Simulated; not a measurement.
6 guesses for Sn5As and where they end

The calculation used DFT PBE, scalar-relativistic, plane waves, PAW. All cells share a 420 eV cutoff and Γ-centred k meshes spaced about 0.3 Å⁻¹ or finer (0.25 for metals, 2π included). No spin polarisation in the final relaxations.

Each guess was relaxed in cell and atoms at zero pressure, within the symmetry of its start. All energies are static (0 K, no zero-point motion). Coordination counts Sn atoms around As (those within 1.25 times the shortest such distance or 1.15 times the sum of covalent radii; a plus sign parts nearer from farther groups; the shortest distance is added where it is long for a bond).

```
guess                            made from  start group  V start (Å³/atom)  end group  V end (Å³/atom)  coordination at the end  gap on mesh (eV)  E over the lowest end (meV/atom)
    1                           Mg5Pd type        P-62m               31.7      P-62m             26.2         As 12 from 3.3 Å                 0                                90
    2  a cell proposed by chemical analogy        P-3m1               26.0      P-3m1             28.1                     As 3                 0                                47
    3  a cell proposed by chemical analogy         P3m1               32.2       P3m1             35.4                     As 4                 0                                 0
    4  a cell proposed by chemical analogy        I-4m2               26.1          ?                ?                        ?                 ?                                 ?
    5  a cell proposed by chemical analogy        P-3m1               26.0      P-3m1             28.0                     As 6                 0                                14
    6                           Hf5Pb type       P4/mmm               29.0     P4/mmm             26.4        As 8+2 from 3.1 Å                 0                                59
```

Guess 4 as it starts:

```
Sn As
1.0
    -2.88000    2.88000    4.71500
     2.88000   -2.88000    4.71500
     2.88000    2.88000   -4.71500
Sn As
5 1
Direct
  0.66670 0.66670 0.00000
  0.75000 0.25000 0.50000
  0.33330 0.33330 0.00000
  0.41670 0.91670 0.50000
  0.08330 0.58330 0.50000
  0.00000 0.00000 0.00000
```

Question: Fill in the missing row: what does this guess relax into, and where does it rank?

Answer: It ends in space group I-4m2 (No. 119), with a = 5.880 Å, c = 9.406 Å, 27.1 Å³/atom and no gap. It lies 23 meV/atom over the lowest end, above guess 5 and below guess 2. Counting Sn atoms around As, this end has As 6+4 and the lowest (guess 3) has As 4.

```yaml
crystal:
  lattice:
    - [-2.93990, 2.93990, 4.70313]
    - [2.93990, -2.93990, 4.70313]
    - [2.93990, 2.93990, -4.70313]
  atoms:
    - { symbol: Sn, position: [0.67870, 0.67870, 0.00000] }
    - { symbol: Sn, position: [0.75000, 0.25000, 0.50000] }
    - { symbol: Sn, position: [0.32130, 0.32130, 0.00000] }
    - { symbol: Sn, position: [0.42367, 0.92367, 0.50000] }
    - { symbol: Sn, position: [0.07633, 0.57633, 0.50000] }
    - { symbol: As, position: [0.00000, 0.00000, 0.00000] }
```

Formation energies are uncorrected and refer to the elements' standard structures at the same level. The references include grey tin.

Question: Is the lowest end bound against the elements?

Answer: Too close to call: its formation energy is +0.03 eV/atom. The formation energy is too near zero to say whether this cell lies below the elements.

For metals, differences of a few meV/atom aren't resolved. A magnetic state wasn't ruled out in cells without spin, among them P3m1, P-3m1 at 28.0 Å³/atom, I-4m2, P4/mmm, P-62m. The reference form of As is held partly by dispersion forces, which this level lacks. Cells relaxed within their symmetry can be saddle points. A lower structure may well exist outside this small set. Some candidate types were left out of the draw beforehand, so a known form may be missing.

Cost: 12 of the runs behind this (PBE cell relaxation; inputs of 6 to 12 atoms) needed 20 s to 8.6 min of wall time each (median 82 s), on one thread of Intel Xeon at 2.7 GHz. Launch command: `dft run input.yaml --threads 1 --pin off --max-ram 2560MiB --backend cpu --events-out ev --progress --plain --runs-dir out`. The hosts were shared, and the program was a development build.
